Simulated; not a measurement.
Calculated with an electronic-structure code: NiO, settings compared

The command:

```bash
dft run input.yaml --threads 1 --pin off --max-ram 2560MiB --backend cpu --events-out ev --progress --plain --runs-dir out
```

input.yaml:

```yaml
crystal:
  lattice:
    - [0.0, 2.10057, 2.10057]
    - [2.10057, 0.0, 2.10057]
    - [2.10057, 2.10057, 0.0]
  atoms:
    - { symbol: Ni, position: [0.0, 0.0, 0.0] }
    - { symbol: O, position: [0.5, 0.5, 0.5] }
  symmetry: { tolerance: 0.0003 }
kpoints:
  mp_grid: { grid: [7, 7, 7], shift: [0, 0, 0] }
magnetization:
  spin_polarized: false
scf:
  occupations: { method: fermi_dirac }
hamiltonian:
  pseudopotentials: { kind: paw }
  xc: r2scan
  hubbard:
    projectors: all-electron-ortho-atomic
    sites: [{ species: Ni, l: d, u_eff: 3.1 }]
basis:
  ecutwfc: 500
output:
  forces: true
  stress: true
  eigenvalues: true
  write_density: true
  write_potential: true
  elf: true
  volumetric_format: npy
```

Origin of the cell: a known structure type with other elements, at an estimated volume, so it need not be a known compound.

The smearing width isn't typed, so it takes its default of 0.1 eV.

Output of this run (shortened):

```
Ni: projections on atomic orbitals take those of the free atom [Ne] 3s2 3p6 3d8 4s2, of charge +0.00 (hamiltonian.pseudopotentials.projection_atoms); the dataset's partial waves leave at most […]
O: projections on atomic orbitals take those of the free atom [He] 2s2 2p4, of charge +0.00 (hamiltonian.pseudopotentials.projection_atoms); the dataset's partial waves leave at most 1.9e-8 o […]
Pseudopotentials: kind: paw
Pseudopotential: Ni, paw, valence charge 18, recommended cutoff 500 eV (meta_gga), Ni.paw
Pseudopotential: O, paw, valence charge 6, recommended cutoff 500 eV (meta_gga), O.paw
Functional definition: r2SCAN
  exchange = r2scan_x(k0 = k0, k1 = k1, a1 = a1)
  correlation = r2scan_c
Crystal: 2 atoms, lattice volume = 18.537 Å³
Basis set: ecut = 500 eV, 459 PW (Γ), exchange–correlation on 96×96×96 points (64 copies of the dense FFT grid, shifted against one another)
Bands: 16, of which v1, the nominal top of the filled ones, is band 12 counted from 1 (11 counted from 0)
[… 9 lines left out …]
Initial density: superposition of atomic densities (chi_scale 0.1, normalization cell, long waves kept (reshape's long-wave potential 0.00 eV rms))
Functional: x = r2scan, c = r2scan; τ floored in thin density (d = 2e-4 eV/Å³)
SCF iter   1: F=—  HF=-6415.266971 eV  Δρ=4.95e-1  dr2=3.49e1  dr2_τ=4.57e-1
SCF iter   2: F=—  HF=-6412.755392 eV  Δρ=3.11e-1  dr2=9.18e0  dr2_τ=1.22e0
SCF iter   3: F=—  HF=-6410.891401 eV  Δρ=8.36e-2  dr2=5.10e-1  dr2_τ=2.66e-2
SCF iter   4: F=—  HF=-6411.085891 eV  Δρ=2.65e-2  dr2=8.88e-2  dr2_τ=1.42e-2
SCF iter   5: F=—  HF=-6411.085484 eV  Δρ=1.46e-2  dr2=3.13e-2  dr2_τ=4.01e-3
SCF iter   6: F=—  HF=-6411.085429 eV  Δρ=1.24e-2  dr2=2.37e-2  dr2_τ=3.69e-4
SCF iter   7: F=—  HF=-6411.083264 eV  Δρ=5.49e-3  dr2=4.72e-3  dr2_τ=6.55e-5
SCF iter   8: F=—  HF=-6411.082654 eV  Δρ=1.21e-3  dr2=2.31e-4  dr2_τ=2.41e-6
SCF iter   9: F=—  HF=-6411.082627 eV  Δρ=6.35e-5  dr2=7.13e-7  dr2_τ=1.10e-8
SCF iter  10: F=—  HF=-6411.082631 eV  Δρ=1.53e-5  dr2=3.51e-8  dr2_τ=6.81e-10
SCF iter  11: F=-6411.082631 eV  HF=-6411.082631 eV  Δρ=7.01e-7  dr2=6.59e-11  dr2_τ=1.28e-12
SCF 1 converged in 11 iterations: F = -6411.082631 eV  dr2 = 6.59e-11
SCF converged after 11 iterations
Free energy (F): -6411.082631 eV
Harris-Foulkes:  -6411.082631 eV  (|F-HF|=2.82e-11)
Internal energy: -6411.029606 eV  (E = F + TS)
E sigma→0 (E₀):  -6411.056119 eV
Entropy (-TS):   -0.053024 eV (-26.512 meV/atom)
Fermi energy:    13.730482 eV
--- Per-component energies (eV) ---
  E_band       = -367.335727
  E_kinetic    = 453.788318
  E_local      = -4049.689559  (includes V_loc(G=0)·N_el)
  E_nonlocal   = 700.718057
  E_hartree    = 1676.171350
  E_xc         = -149.258640
  E_vxc        = -217.324610  (∫ρ·V_xc dr)
  E_hubbard    = 1.456078  (on-site DFT+U / exact-exchange correction)
  E_vhub       = -10.366827  (the Hubbard potential's part of the band-sum identity)
  E_paw        = -1811.813717  (= ΣΔE_a)
  E_vpaw       = -611.266963  (= ΣTr[D̂ρ^β])
  E_aug_tail   = 0.001044  (compensation charges beyond the density's cutoff)
  E_vtau       = 14.461547  (kinetic-family band-sum trace: ∫τ·v_τ [+ j·A + Jᵃ·Aᵃ] dr)
  E_ewald      = -3232.070528
  E_core_change = -0.332010  (= ΣΔE_core)
  E_smearing   = -0.053024  (= −TS)
  Σ components = -6411.082631   (vs F -6411.082631, Δ=0.00e0)
--- Forces (eV/Å), atoms counted from 1 ---
  atom   1  Ni    -0.000000     0.000000    -0.000000
  atom   2  O      0.000000     0.000000     0.000000
  max |Σ_I F_I| component: 0.0 eV/Å
--- Stress (GPa, compression-positive) ---
      -12.800203      -0.000000      -0.000000
       -0.000000     -12.800203       0.000000
        0.000000       0.000000     -12.800203
  P = ⅓ Tr σ = -12.8002 GPa (-128.002 kbar)
Occupation matrices written to <dir>
```

The same input was run again with these changes:

1. `kpoints.mp_grid.shift` [0, 0, 0] → [0.5, 0.5, 0.5]; `basis.ecutwfc` 500 → "200 eV"
2. `scf.mixing.algorithm` default → broyden; `scf.mixing.beta` default → 0.9; `accuracy` default → high; `hamiltonian.xc` r2scan → rpbe
3. `scf.initial_density.chi_scale` default → 0.1; `basis.ecutrho_ratio` default → 12
4. `magnetization` { spin_polarized: false } → { spin_polarized: true, spin_orbit: true }; `hamiltonian.pseudopotentials` { kind: paw } → { kind: nc }; `scf.max_iter` default → 80; typed moments: none

```tsv
run	end	SCF iterations	P (GPa)	max force component (eV/Å)	moment (μB)	ΔE(σ→0) (meV/atom)
base	converged	11	-12.80	0.000	–	0
1	converged	9	-57.47	0.000	–	10042.44
2	converged	11	0.85	0.000	–	–
3	converged	11	-12.80	0.000	–	0.00
4	input refused	0	–	–	–	–
```

Energies are compared only where functional, datasets, charge and starting cell are the same.

Not properties of the system: run 1 (too coarse or loose: `basis.ecutwfc` = "200 eV").

Caveats of the base run: no spin polarisation, so a magnetic state may lie lower; the k mesh is coarse if the cell is a metal.

Run 1: the cutoff lies below the datasets' advice; the k mesh keeps only part of the crystal's symmetry.
Run 2: forces of this functional can be a tenth off on datasets made under PBE.

The base run ran for 1.7 s on 1 thread of Intel(R) Xeon(R) 6975P-C (Granite Rapids), on a shared host, peak memory 0.38 GiB, from the program's own first density.
